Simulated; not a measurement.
# Mn3AgN: the cost of one run

All numbers are computed with an electronic-structure code through its Python package. Level of theory: DFT PBEsol+U, plane waves, PAW.

**1. The system**

It takes space group Pm-3m (No. 221, cubic). The conventional cell has a = 4.020 Å, b = 4.020 Å, c = 4.020 Å, α = 90.00°, β = 90.00°, γ = 90.00°. Around Mn (site symmetry 4/mmm) lie 2 N at 2.01 Å. Around Ag (site symmetry m-3m) lie 12 Mn at 2.84 Å. N (site symmetry m-3m) is surrounded by 6 Mn at 2.01 Å.

The script holds or builds the structure itself.

**2. Script**

ecut_mn3agn.py

```python
"""Convergence of Mn3AgN with the plane-wave cutoff."""

import dft
from tabulate import tabulate


def main() -> None:
    lattice = dft.Lattice.of(
        [4.0195, 0.0, 0.0],
        [0.0, 4.0195, 0.0],
        [0.0, 0.0, 4.0195],
    )
    sites = [
        ("Mn", [0.0, 0.5, 0.5]),
        ("Mn", [0.5, 0.0, 0.5]),
        ("Mn", [0.5, 0.5, 0.0]),
        ("Ag", [0.0, 0.0, 0.0]),
        ("N", [0.5, 0.5, 0.5]),
    ]
    system = dft.Crystal(lattice=lattice)
    for symbol, position in sites:
        system = system.atom(symbol, position)
    system = system.moments(Mn=4)

    calc = (
        system.calculation()
        .spin("collinear")
        .functional("pbesol")
        .kpoints(6)
        .occupations("Fermi-Dirac", width=0.15)
        .hubbard("Mn", "d", u_eff=2.0)
    )

    rows = []
    for value in [250, 325, 400, 475, 550, 625]:
        rep = calc.basis(value).run(threads=1).report
        rows.append((value, rep["free_energy_ev"] / len(rep["lattice"]["sites"]), rep["n_iterations"], rep["magnetization_mub"], rep["n_pw"]))

    print(tabulate(rows, headers=["cutoff (eV)", "F/atom (eV)", "iterations", "moment (muB)", "plane waves"], floatfmt=".4f", tablefmt="grid"))

    # the last row is the reference
    for row in rows[:-1]:
        shift = 1000 * (row[1] - rows[-1][1])
        print(f"{row[0]}: {shift:+.2f} meV/atom" + ("  (within 1 meV)" if abs(shift) < 1 else ""))


if __name__ == "__main__":
    main()
```

**3. The input behind the calls**

The package turns the script's settings into the engine's input (first run):

```yaml
crystal:
  lattice:
    - [4.0195, 0.0, 0.0]
    - [0.0, 4.0195, 0.0]
    - [0.0, 0.0, 4.0195]
  atoms:
    - { symbol: Mn, position: [0.0, 0.5, 0.5] }
    - { symbol: Mn, position: [0.5, 0.0, 0.5] }
    - { symbol: Mn, position: [0.5, 0.5, 0.0] }
    - { symbol: Ag, position: [0.0, 0.0, 0.0] }
    - { symbol: "N", position: [0.5, 0.5, 0.5] }
basis:
  ecutwfc: 250.0
kpoints:
  mp_grid:
    grid: [6, 6, 6]
hamiltonian:
  xc: pbesol
  hubbard:
    - { species: Mn, l: d, u_eff: 2.0 }
magnetization:
  spin_polarized: true
  per_species:
    Mn: 4.0
scf:
  occupations:
    method: fermi_dirac
    width: 0.15
```

**4. Running it**

Launch:

```sh
python ecut_mn3agn.py
```

**Question.** How long does this script take on 1 thread of Arm Neoverse V2, shared host, and how much memory does it need?

About 58 s, with a peak of 0.63 GiB.
